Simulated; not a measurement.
## 17O nuclear quadrupole resonance in ThH2SO6

Cell: a diffraction structure from the COD, ions relaxed with PBE at fixed cell.

Space group Pnma (No. 62); a = 11.6838, b = 6.0470, c = 7.0471 Å.

```
site  Wyckoff  site symmetry       x       y       z
  Th       4c            .m.  0.0629  0.2500  0.1482
   H       8d              1  0.8371  0.0182  0.1672
   S       4c            .m.  0.8609  0.2500  0.5530
 O17       4c            .m.  0.9770  0.2500  0.4692
 O21       8d              1  0.1570  0.9505  0.3275
 O29       4c            .m.  0.2737  0.2500  0.1017
 O33       8d              1  0.9110  0.0015  0.1039
```

One atom of each set is listed.

Level of theory: DFT, r2SCAN, plane waves and PAW, scalar-relativistic, 500 eV cutoff, Γ-centred 2×4×3 k-points, Fermi–Dirac smearing 0.02 eV.

17O: I = 5/2, Q = -25.58 mb (year-2017 value). Static lattice, zero field.

(1) At which frequencies do the 17O NQR lines lie?

Answers

(1) For I = 5/2 and η = 0 the lines are 3|C_Q|/20 and twice that; η pulls their ratio below 2.

| site | atoms | V_zz (10²¹ V/m²) | C_Q (MHz) | η | line frequencies (MHz) |
| --- | --- | --- | --- | --- | --- |
| O17 | 4 | 14.08 | -8.71 | 0.11 | 1.32, 2.61 |
| O21 | 8 | 14.20 | -8.79 | 0.11 | 1.34, 2.63 |
| O29 | 4 | 14.20 | -8.78 | 0.12 | 1.34, 2.63 |
| O33 | 8 | 11.46 | -7.09 | 0.19 | 1.10, 2.11 |

At O17, O21 and O29 V_zz points along its bond to S (within 4°) in each case. At O33 V_zz points along its bond to H (within 1°).

The largest force is 0.7 eV/Å, so the atoms aren't at the calculated equilibrium and relaxing them would move these values. The entry's hydrogen positions were far off; the other atoms hardly move on relaxation.

Cost: the run behind this (40 atoms in its input) needed 4.9 min of wall time on one thread of Arm Neoverse V1, with a peak memory of 2.1 GiB. Launch command: `dft run input.yaml --threads 1 --pin off --max-ram 3072MiB --backend cpu --events-out ev --progress --plain --runs-dir out`. The host was shared with other jobs. The program was a development build.
